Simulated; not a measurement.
## CaO: energy above lowest point and pressure against volume per atom

All results are calculated (development build). Equation of state of a cubic crystal from periodic Kohn-Sham density functional theory without spin; pressure of the converged LAPW basis.

Cell of the first row (space group Fm-3m, No. 225):
```
cell vectors (Å)
   0.0000     2.3494     2.3494
   2.3494     0.0000     2.3494
   2.3494     2.3494     0.0000
atoms (fractions of the cell vectors)
Ca  0.00000  0.00000  0.00000
O   0.50000  0.50000  0.50000
```

Settings of every row: formula CaO; structure type rock salt; functional r2SCAN; spin treatment none; k mesh 12x12x12; occupation method fermi-dirac; occupation width 0.1 eV; datasets all-electron LAPW; dirac inner shells no; nucleus point.

```
row  volume per atom (Å³)  energy above lowest point (meV/atom)  pressure (GPa)
  1                12.967                                 19.35           8.077
  2                 13.39                                     ?               ?
  3                13.813                                     0          -0.287
  4                14.236                                  5.18          -3.547
  5                14.659                                 18.29          -6.316
```

Question: what energy above lowest point and pressure should row 2 give?

Worked fit of energy above lowest point. Take u = (V_r/V)^(2/3) − 1 with V_r = 14.024 Å³ an atom, which is twice the finite (Eulerian) strain; such expansions in the strain, on which the Birch-Murnaghan equation of state is built, carry the rest volume and the bulk modulus. The shown rows have u = 0.05363, 0.01016, -0.00995, -0.02909. Least squares give energy above lowest point = 1.5 − 257.43 × u + 11005.1 × u² meV/atom; a straight line predicts inner rows, each left out in turn, worse (root mean square 11 against 0.059 meV/atom). The rows lie off it by 0.00, -0.02, 0.03, -0.01. Its lowest point lies at u = 0.0117, or V = 13.78 Å³ an atom, and the curvature there gives the bulk modulus at fixed shape and fractions, B = (4/9)(1 + u)² E″(u)/V = 116 GPa. The withheld row has u = 0.03132, so the fit gives 1.5 − 257.43 × (0.03132) + 11005.1 × (0.03132)² = 4.23 meV/atom.

The calculation gave 4.17 meV/atom. The fit lies 0.06 meV/atom (1.4 % of the value, 0.31 % of the column's range) above it; its largest miss of a shown row is 0.03 meV/atom.

Worked fit of pressure. Take u = (V_r/V)^(2/3) − 1 with V_r = 14.024 Å³ an atom, which is twice the finite (Eulerian) strain; such expansions in the strain, on which the Birch-Murnaghan equation of state is built, carry the rest volume and the bulk modulus. The shown rows have u = 0.05363, 0.01016, -0.00995, -0.02909. Least squares give pressure = −1.9821 + 162.496 × u + 467.23 × u² GPa; a straight line predicts inner rows, each left out in turn, worse (root mean square 0.49 against 0.012 GPa). The rows lie off it by 0.001, -0.004, 0.006, -0.002 (root mean square 0.0038 GPa). The pressure vanishes at u = 0.0118, or V = 13.78 Å³ an atom, and there the bulk modulus at fixed shape and fractions is B = −V dP/dV = (2/3)(1 + u) dP/du = 117 GPa. The withheld row has u = 0.03132, so the fit gives −1.9821 + 162.496 × (0.03132) + 467.23 × (0.03132)² = 3.566 GPa.

The calculation gave 3.552 GPa. The fit lies 0.014 GPa (0.097 % of the column's range) above it; its largest miss of a shown row is 0.006 GPa.
